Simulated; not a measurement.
Theory: DFT PBE, scalar-relativistic, plane waves, PAW. All cells share a 420 eV cutoff and Γ-centred k meshes spaced about 0.3 Å⁻¹ or finer (0.25 for metals, 2π included). No spin polarisation.

All energies are static (0 K, no zero-point motion).

Compare these two cells of Hf2Cl5, each relaxed at this level.

A. Space group Cmmm (No. 65), orthorhombic, a = 5.027 Å, b = 14.548 Å, c = 4.979 Å. Around Hf lie 6 Cl at 2.49–2.58 Å and 2 Hf at 3.28 Å; Cl on a site of symmetry m2m has 2 Hf at 2.49 Å; around Cl on a site of symmetry mmm lie 2 Hf at 2.58 Å; around Cl on a second site of symmetry m2m lie 3 Hf at 2.56–2.57 Å.

B. Space group P2/m (No. 10), monoclinic, a = 5.291 Å, b = 4.979 Å, c = 7.531 Å, β = 101.7°. Hf is surrounded by 6 Cl at 2.50–2.72 Å and 1 Hf at 2.93 Å; Cl on a site of symmetry m has 2 Hf at 2.50 Å; Cl on a second site of symmetry m is surrounded by 3 Hf at 2.55–2.72 Å; Cl on a site of symmetry 2/m has 2 Hf at 2.56 Å.

Question: Which would you expect to be lower, and how large is the difference?

Answer: B is lower, by 8 meV/atom. A has space group Cmmm (No. 65), 26.0 Å³/atom and no gap on its mesh; B has space group P2/m (No. 10), 27.8 Å³/atom and no gap. The lower one is the more open, so pressure narrows the difference. Both come from trial cells of a structure search, whose lowest cell (C2/m, 30.1 Å³/atom) lies 27 meV/atom below the lower of the two.

For metals, differences of a few meV/atom aren't resolved. Spin–orbit coupling, which can matter for Hf, is left out. In Cmmm, P2/m an odd number of electrons in the primitive cell allows no gap without spin; a larger cell or a magnetic state could open one. With atoms moved at random, B came back. A had no clear such test and can be a saddle point. Some structure types and database cells were kept out of the candidates from the start, so a known form may be missing.

Timing: 3 of the runs behind this (PBE cell relaxation; inputs of 7 atoms) took 1.9 to 5.2 min of wall time each, on one thread of Arm Neoverse V2. Launch command: `dft run input.yaml --threads 1 --pin off --max-ram 2560MiB --backend cpu --events-out ev --progress --plain --runs-dir out`. The hosts were shared, so the times are rough. The program was a development build.
